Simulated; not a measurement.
All numbers below come from an electronic-structure code, DFT PBE, scalar-relativistic, plane waves, PAW. All cells share a 420 eV cutoff and Γ-centred k meshes spaced at most about 0.3 Å⁻¹ (about 0.25 or finer for metals, 2π included). No spin polarisation.

All energies are static (0 K, no zero-point motion).

Two relaxed structures of IrRh2:

A.

```
CELL_PARAMETERS angstrom
2.73343 0.00000 0.00000
-1.36671 2.36722 0.00000
0.00000 0.00000 13.21990
ATOMIC_POSITIONS crystal
Ir 0.33333 0.66667 0.41640
Ir 0.66667 0.33333 0.58360
Rh 0.33333 0.66667 0.75073
Rh 0.33333 0.66667 0.08261
Rh 0.66667 0.33333 0.91739
Rh 0.66667 0.33333 0.24927
```

B.

```
CELL_PARAMETERS angstrom
2.73187 0.00000 0.00000
-1.36594 2.36587 0.00000
0.00000 0.00000 13.22352
ATOMIC_POSITIONS crystal
Ir 0.33333 0.66667 0.25000
Ir 0.66667 0.33333 0.75000
Rh 0.33333 0.66667 0.91597
Rh 0.33333 0.66667 0.58403
Rh 0.66667 0.33333 0.08403
Rh 0.66667 0.33333 0.41596
```

Task: Which arrangement of the elements on these sites is preferred, and by what margin?

Result: B is lower, by 12 meV/atom. The two share one framework of sites and differ in which element sits where. A has Ir and Rh ordered on hcp sites, space group P-3m1 (No. 164), 14.3 Å³/atom and no gap on its mesh; B has Ir and Rh ordered on hcp sites, space group P6_3/mmc (No. 194), 14.2 Å³/atom and no gap. Counting all near atoms (those within 1.25 times the shortest distance at each site), A and B both have Ir 12, Rh 12. In A, around Ir lie 3 Rh at 2.72 Å and 9 Ir at 2.72–2.73 Å; Rh on its first site is surrounded by 9 Rh at 2.71–2.73 Å and 3 Ir at 2.72 Å; Rh on its second site has 12 Rh at 2.69–2.73 Å. In B, Ir is surrounded by 6 Rh at 2.70 Å and 6 Ir at 2.73 Å; Rh has 3 Ir at 2.70 Å and 9 Rh at 2.73 Å. Both come from invented guesses. The lowest form computed isn't among them: it has Ir and Rh ordered on fcc sites, space group P-3m1 (No. 164), 14.2 Å³/atom and lies 44 meV/atom below the best shown.

The k mesh leaves some 4 meV/atom of noise in the energy of each metallic cell. Spin–orbit coupling, which can matter for Ir, is left out. Cells relaxed within their symmetry can be saddle points.
